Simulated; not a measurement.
**An O vacancy next to H started in the widest void in monoclinic HfO2, 96 atoms, charge +1 (first site at 0.464, 0.419, 0.580 in fractions of the cell)**

All numbers come from an electronic-structure code (PAW, plane waves, no spin–orbit coupling) at the single k point (¼, ¼, ¼) without its symmetry partners. The atoms were relaxed with PBEsol in a fixed cell; other functionals are single points on those atoms unless said otherwise. The valence top and gap of the host come from its small cell on a dense mesh, with the band extrema sought between the mesh points, lined up by the mean potential, PBEsol gap 3.97 eV, HSE06 gap 5.67 eV, r²SCAN gap 4.58 eV. The charge correction uses an assumed dielectric constant of 18.

Relaxed structure:

```xyz
96
Lattice="10.1920 0.0000 -0.0281 0.0000 10.3531 0.0000 -1.7307 0.0000 10.3983" Properties=species:S:1:pos:R:3 pbc="T T T"
Hf    1.2252    0.2243    1.0794
Hf    0.3514    0.2185    6.2705
Hf    1.2184    5.4075    1.0723
Hf    0.3589    5.4161    6.2915
Hf    6.3267    0.2378    1.0643
Hf    5.4571    0.2292    6.2569
Hf    6.3242    5.4004    1.0716
Hf    5.5394    5.4455    6.2748
Hf    3.4227    2.8109    1.5140
Hf    2.5148    2.7543    6.7382
Hf    3.4314    7.9976    1.5051
Hf    2.5614    7.9904    6.7139
Hf    8.5272    2.8114    1.4940
Hf    7.6615    2.8128    6.6898
Hf    8.5195    7.9947    1.4954
Hf    7.6676    8.0174    6.7012
Hf    2.9788    4.9976    4.0657
Hf    2.1251    4.9738    9.3147
Hf    2.9970   10.1271    4.1081
Hf    2.1351   10.1375    9.3124
Hf    8.1060    4.9499    4.0857
Hf    7.2243    4.9665    9.2993
Hf    8.0831   10.1410    4.0848
Hf    7.2161   10.1432    9.2962
Hf    0.8075    2.3641    3.6783
Hf   -0.0893    2.3809    8.8894
Hf    0.7857    7.5543    3.6788
Hf   -0.0723    7.5581    8.8848
Hf    5.8859    2.3733    3.6700
Hf    5.0315    2.3919    8.8534
Hf    5.8867    7.5463    3.6677
Hf    5.0225    7.5476    8.8734
O     0.0723    1.7547    1.7807
O    -0.7951    1.7540    6.9747
O     0.0616    6.9317    1.7743
O    -0.7973    6.9380    6.9701
O     5.1500    1.7496    1.7736
O     4.3011    1.8092    6.9073
O     5.1407    6.8983    1.7918
O     4.2605    6.8451    6.9836
O     4.6010    4.3148    0.8036
O     4.6045    9.5082    0.8013
O     3.7317    9.5075    6.0187
O     9.6829    4.3417    0.7989
O     8.8310    4.3355    5.9973
O     9.6807    9.5208    0.8037
O     8.8171    9.5284    5.9949
O     4.1507    3.4497    3.4546
O     3.3342    3.5202    8.5223
O     4.1579    8.6031    3.4160
O     3.3058    8.6259    8.6023
O     9.2773    3.4391    3.4052
O     8.3747    3.4343    8.6015
O     9.2485    8.6086    3.4060
O     8.3921    8.6271    8.5983
O    -0.3669    0.8454    4.3646
O    -1.2400    0.8517    9.5745
O    -0.3476    6.0083    4.3743
O    -1.2365    6.0288    9.5684
O     4.7296    0.8358    4.3522
O     3.8472    0.8896    9.5506
O     4.7120    6.0092    4.4198
O     3.8444    6.0525    9.5917
O     1.8567    3.9370    2.4933
O     0.9869    3.9351    7.6944
O     1.8625    9.1024    2.4905
O     0.9995    9.1214    7.6939
O     6.9663    3.9225    2.4809
O     6.0852    3.9506    7.6618
O     6.9446    9.1039    2.4785
O     6.0848    9.1094    7.6742
O     2.7939    1.3470    0.0944
O     1.9229    1.3202    5.2961
O     2.7912    6.5242    0.1011
O     1.9518    6.4972    5.3050
O     7.8901    1.3476    0.0798
O     7.0268    1.3478    5.2779
O     7.8887    6.5201    0.0845
O     7.0338    6.5244    5.2920
O     2.3663    1.2550    2.7013
O     1.5147    1.2833    7.8870
O     2.3613    6.4344    2.6926
O     1.4923    6.4430    7.9036
O     7.4584    1.2586    2.6788
O     6.5762    1.2678    7.8782
O     7.4564    6.4311    2.6927
O     6.6051    6.4503    7.8798
O     1.5507    3.8412    5.1310
O     0.5608    3.8496   10.2919
O     1.4268    9.0062    5.0967
O     0.5648    9.0290   10.2905
O     6.5170    3.8583    5.0821
O     5.6546    3.8480   10.2701
O     6.5200    9.0244    5.0788
O     5.6510    9.0271   10.2763
H     3.7834    4.3355    5.9748
```

Chemical potentials μ are those of reference phases of the elements at zero temperature by the same functional (the usual solids, diamond for C, grey Sn, and the molecules H2, N2, O2, F2, Cl2, Br2 and S8).

```
functional  E(defect) − E(host) − Σ nμ + q·E_VBM (eV)  monopole (eV)  alignment (eV)  formation energy at E_F = VBM (eV)  moment (μB)             wall time, shared host
    PBEsol                                       1.93           0.11           -0.07                                1.97  0 (no spin)  16 s on NVIDIA GB300 (relaxation)
     HSE06                                       0.89           0.11           -0.06                                0.94  0 (no spin)               83 s on NVIDIA GB300
    r²SCAN                                       1.86           0.11           -0.07                                1.90  0 (no spin)              8.1 s on NVIDIA GB300
```

HSE06 one-electron levels near the gap (the ten most localised at most), from the host's valence top, not corrected for the charge's images:

| level (eV) | spin | filling | atoms sharing it | element of the atom with most weight |
| --- | --- | --- | --- | --- |
| -0.16 | both | 2.00 | 19.7 | O |
| -0.09 | both | 2.00 | 20.4 | O |
| 5.85 | both | 0.00 | 39.9 | spread |
| 5.95 | both | 0.00 | 63.3 | spread |

r²SCAN one-electron levels near the gap (the ten most localised at most), from the host's valence top, not corrected for the charge's images:

| level (eV) | spin | filling | atoms sharing it | element of the atom with most weight |
| --- | --- | --- | --- | --- |
| -0.16 | both | 2.00 | 18.9 | O |
| -0.09 | both | 2.00 | 20.4 | O |
| 4.74 | both | 0.00 | 40.6 | spread |
| 4.83 | both | 0.00 | 60.3 | spread |

All elements are taken at their own reference at once; growth conditions shift these energies, within the limits that competing phases set.

One k point and a cell of this size can leave errors of several tenths of an eV in such numbers.
